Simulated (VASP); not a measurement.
Wanted: the native input for a VASP 6.6.1 run.

| Item | Value |
| --- | --- |
| Task | relaxation of cell and atoms |
| Functional | revPBE |
| Potentials or basis | VASP PAW PBE potentials, release 64 (Pd, B) |
| Cutoff | 600 eV |
| k mesh | 5 × 5 × 5 |
| Occupations | gaussian, width 0.106 eV |
| Spin | no spin polarisation |
| Dipole correction | no |
| Further INCAR settings | ALGO = Normal; EDIFF = 1e-06; IBRION = 2; EDIFFG = -0.01; NSW = 60; ISIF = 3 |

The structure of BPd3 lies in POSCAR:

```
BPd3
1.0
    3.6755990000      0.0000000000      0.0000000000
    0.0000000000      3.6755990000      0.0000000000
    0.0000000000      0.0000000000      3.6755990000
Pd B
3 1
Direct
    0.0000000000      0.5000000000      0.5000000000
    0.5000000000      0.0000000000      0.5000000000
    0.5000000000      0.5000000000      0.0000000000
    0.0000000000      0.0000000000      0.0000000000
```

The cell was built by a generator and needn't be a form met in nature.

One way to write it, as run:

INCAR

```
SYSTEM = BPd3
ALGO = Normal
EDIFF = 1E-6
EDIFFG = -0.01
ENCUT = 600
GGA = RE
IBRION = 2
ISIF = 3
ISMEAR = 0
LASPH = .True.
LCHARG = .False.
LREAL = .False.
LWAVE = .False.
NELM = 100
NSW = 60
PREC = Accurate
SIGMA = 0.106
```

KPOINTS

```
k-points
0
Gamma
  5 5 5
  0 0 0
```

Potentials or basis: VASP PAW PBE potentials, release 64 (Pd, B).

Run with:

```bash
$ cat potpaw_PBE.64/Pd/POTCAR potpaw_PBE.64/B/POTCAR > POTCAR
$ mpirun -np 1 vasp_std > vasp.out
```

Results of the run:

The relaxed volume is 13.60 Å³/atom. The relaxed cell is a = 3.790 Å, b = 3.790 Å, c = 3.790 Å, α = 90.00°, β = 90.00°, γ = 90.00°, the space group after relaxing (to 0.05 Å) is Pm-3m (No. 221) and the energy gained by relaxing is 66.5 meV/atom. The ionic steps are 4 and the pressure after relaxing is -0.1 GPa. The band gap on the k mesh is none (metal or under the smearing width).

Caveat: the PAW data sets were made with another functional, which shifts forces and pressure a little.

Wall time 26 s on 1 thread of AMD EPYC 9R45 (Zen 5), with other jobs on the host, peak memory 0.14 GiB.
